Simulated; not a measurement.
Level of theory: DFT PBE, scalar-relativistic, plane waves, PAW. Settings: cutoff 420 eV, Γ-centred meshes spaced at most about 0.3 Å⁻¹, and about 0.25 Å⁻¹ or finer for metals (2π included), Gaussian smearing. No spin polarisation.

Temperature and zero-point effects are left out.

Question: Which of these relaxed structures of Si₃P₂ is the lowest in energy?
A. Space group P-6m2 (No. 187), hexagonal, a = 3.814 Å, c = 7.567 Å. Si on a site of symmetry 3m has 2 Si at 2.51–2.53 Å and 3 P at 2.53 Å; Si on a site of symmetry -6m2 has 3 P at 2.20 Å and 2 Si at 2.53 Å; around P on its first site lie 6 Si at 2.53 Å; around P on its second site lie 3 Si at 2.20 Å.
B. Space group P4/mmm (No. 123), tetragonal, a = 4.804 Å, c = 4.491 Å. Si on a site of symmetry mmm is surrounded by 2 P at 2.40 Å and 2 Si at 2.40 Å; Si on a site of symmetry 4/mmm has 4 Si at 2.40 Å; P on its first site has 2 P at 2.25 Å; around P on its second site lie 2 P at 2.25 Å and 4 Si at 2.40 Å.
C. Space group I4/mmm (No. 139), tetragonal, a = 4.571 Å, c = 7.682 Å. Around Si on a site of symmetry 4/mmm lie 2 Si at 2.67 Å and 8 P at 2.99 Å; Si on a site of symmetry 4mm has 1 Si at 2.35 Å, 4 P at 2.40 Å and 1 Si at 2.67 Å; P is surrounded by 4 Si at 2.40 Å and 4 Si at 2.99 Å.

Answer: C. The next of these, A, lies 215 meV/atom higher. Counting P atoms around Si (those within 1.25 times the shortest such distance or 1.15 times the sum of covalent radii; a plus sign parts nearer from farther groups; the shortest distance is added where it is long for a bond; a slash parts the counts of unlike sites): C has Si 4/8 from 3.0 Å; A has Si 3; B has Si 2/4+8 from 3.4 Å. C holds Si–Si pairs (shortest 2.35 Å); A holds Si–Si chains (shortest 2.51 Å); B holds Si–Si nets (shortest 2.40 Å) and P–P chains (shortest 2.25 Å). All come from invented guesses. The lowest form computed isn't among them: it has space group P-4m2 (No. 115), 15.9 Å³/atom and lies 18 meV/atom below the best shown. Even the lowest of the cells shown lies +0.32 eV/atom against the elements.

Cells relaxed within their symmetry can be saddle points. Some types were kept out of the candidates beforehand, so the set may lack a known form.
